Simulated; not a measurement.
# ZrSe2 (CdI2 type): a single-point run

Wanted: a converged single-point run for ZrSe2 (CdI2 type), and a check of what comes out. The structure is shown as the input types it.

Method: Kohn-Sham DFT, with the functional, basis and potentials that each input names (as first typed).

1 further run of the same task is left out (set aside as unsound or not needed).

### 1 The system as given

The structure is trigonal, space group P-3m1 (No. 164). The conventional cell has a = 3.772 Å, b = 3.772 Å, c = 6.747 Å, α = 90.00°, β = 90.00°, γ = 120.00°. Zr (site symmetry -3m) has 6 Se at 2.69 Å as nearest neighbours. Se (site symmetry 3m) has 3 Zr at 2.69 Å as nearest neighbours.

As a file:

```xyz
3
Lattice="3.7717 0.0000 0.0000 -1.8859 3.2664 0.0000 0.0000 0.0000 6.7472" Properties=species:S:1:pos:R:3 pbc="T T T"
Zr    0.0000    0.0000    0.0000
Se    0.0000    2.1776    1.5734
Se    1.8859    1.0888    5.1738
```

### 2 The calculation

The input, input.yaml:

```yaml
crystal:
  lattice:
    - [3.771703615, 0.0, 0.0]
    - [-1.8858518075, 3.2663911461, 0.0]
    - [0.0, 0.0, 6.7471687863]
  atoms:
    - { symbol: Zr, position: [0.0, 0.0, 0.0] }
    - { symbol: Se, position: [0.3333333333, 0.6666666667, 0.2331909593] }
    - { symbol: Se, position: [0.6666666667, 0.3333333333, 0.7668090407] }
kpoints:
  mp_grid: { grid: [11, 11, 6] }
scf:
  occupations: { method: fermi_dirac, width: 0.08 }
  max_iter: 50
hamiltonian:
  xc: pbe
  pseudopotentials: { kind: paw }
  hubbard: { sites: [{ species: Se, l: f, u_eff: 4.0 }] }
output:
  forces: true
  stress: true
  eigenvalues: true
  efg: { contact_densities: true }
```

The run is started by

```console
> dft run input.yaml --threads 1 --pin off --max-ram 4096MiB --backend cpu --events-out ev --progress --plain --runs-dir out
```

What it wrote:

```text
Error: inconsistent input (hamiltonian.hubbard.sites[].l, hamiltonian.hubbard.sites[].shell): the file of Se doesn't list 4f, and it can't be added: PBE doesn't bind the shell 4f of the free atom, whose level lies at +1.12 eV. Type an atom or ion with it (hamiltonian.pseudopotentials.projection_atoms), take another file or name another shell
```

It took 0.42 s on 1 thread of Intel Xeon at 2.50GHz (Skylake/Cascade Lake), shared host; peak memory 0.09 GiB.

### 3 Diagnosis

The program refused the input before any cycle. The line that matters: «inconsistent input (hamiltonian.hubbard.sites[].l, hamiltonian.hubbard.sites[].shell): the file of Se doesn't list 4f, and it can't be added: PBE doesn't bind the shell 4f of the free atom, whose level lies at +1.12 eV ...»

The suspect setting: hamiltonian.hubbard.sites is [{species: Se, l: f, u_eff: 4.0}]. There is no such shell to put a U on.

Remedy: delete hamiltonian.hubbard.sites.

### 4 Again, with the input mended

Level of this run: DFT, PBE, PAW with the program's default frozen-core files, scalar-relativistic.

Other changes include crystal.lattice, scf.max_iter.

The input, input.yaml:

```yaml
crystal:
  lattice:
    - [3.7203328708, 0.0, 0.0]
    - [-1.8601664354, 3.2219027766, 0.0]
    - [0.0, 0.0, 6.6552720953]
  atoms:
    - { symbol: Zr, position: [0.0, 0.0, 0.0] }
    - { symbol: Se, position: [0.3333333333, 0.6666666667, 0.2331909593] }
    - { symbol: Se, position: [0.6666666667, 0.3333333333, 0.7668090407] }
kpoints:
  mp_grid: { grid: [11, 11, 6] }
scf:
  occupations: { method: fermi_dirac, width: 0.08 }
hamiltonian:
  xc: pbe
  pseudopotentials: { kind: paw }
output:
  forces: true
  stress: true
  eigenvalues: true
  efg: { contact_densities: true }
```

The run is started by

```console
> dft run input.yaml --threads 1 --pin off --max-ram 4096MiB --backend cpu --events-out ev --progress --plain --runs-dir out
```

From the output:

```text
[...]
Basis set: ecut = 420 eV, 1571 PW (Γ), exchange–correlation on 50×50×90 points (8 copies of the dense FFT grid, shifted against one another)
[...]
k-points: 84 of 726
[...]
SCF iter   1: F=—  HF=-15126.000950 eV  |F-HF|=—  |Δ(HF+E_count)|=         —  Δρ=1.19e-3  dr2=8.99e-4  ethr=1.77e-3  ⟨swp⟩=5.7  Hψ=9303  notcnv=0
preconditioner: auto → Resta (q_TF=auto, 2.471 Å⁻¹)  ε∞=5.2  [insulator: Δε(μ)=0.322 eV  Ē_g=8.086 eV  σ=0.080 eV  W_gap=0.75  n_scr=22 (ndim 8)  ℏωp=16.6 eV  f_vac=0.146  D(μ)=0.10/eV (n_scr^D=0)  ε∞_Penn≈5.2]
SCF iter   2: F=—  HF=-15126.001016 eV  |F-HF|=—  |Δ(HF+E_count)|=   6.64e-5  Δρ=6.84e-4  dr2=1.84e-4  ethr=2.04e-6  ⟨swp⟩=2.1  Hψ=4683  notcnv=0
[...]
SCF iter   5: F=—  HF=-15126.001318 eV  |F-HF|=—  |Δ(HF+E_count)|=   3.83e-6  Δρ=1.93e-5  dr2=3.32e-7  ethr=8.64e-9  ⟨swp⟩=2.0  Hψ=2930  notcnv=0
SCF iter   6: F=-15126.001319 eV  HF=-15126.001319 eV  |F-HF|=4.80e-8  |Δ(HF+E_count)|=   6.49e-7  Δρ=6.34e-6  dr2=3.50e-8  ethr=2.27e-10  ⟨swp⟩=6.0  Hψ=9811  notcnv=0
[...]
SCF converged after 6 iterations
Free energy (F): -15126.001319 eV
[...]
E sigma→0 (E₀):  -15125.999899 eV
[...]
Fermi energy:    8.375321 eV
[...]
  P = ⅓ Tr σ = 4.8818 GPa (48.818 kbar)
[...]
```

Wall time 23 s (1 thread of Intel Xeon at 2.50GHz (Skylake/Cascade Lake), shared host); peak memory 0.51 GiB.

### 5 Outcome

| quantity | value |
| --- | --- |
| first try | refused |
| cause | U on a missing shell |
| second try | converged, 6 SCF cycles |
| energy (zero set by the potentials) | -15126.0013 eV |
| pressure | 4.88 GPa |
| gap on the mesh | 0.32 eV |
| largest force | 0.710 eV/Å |

In words: The second try converges in 6 SCF cycles. The largest force in the second run is 0.710 eV/Å, so the atoms are not at their relaxed places.
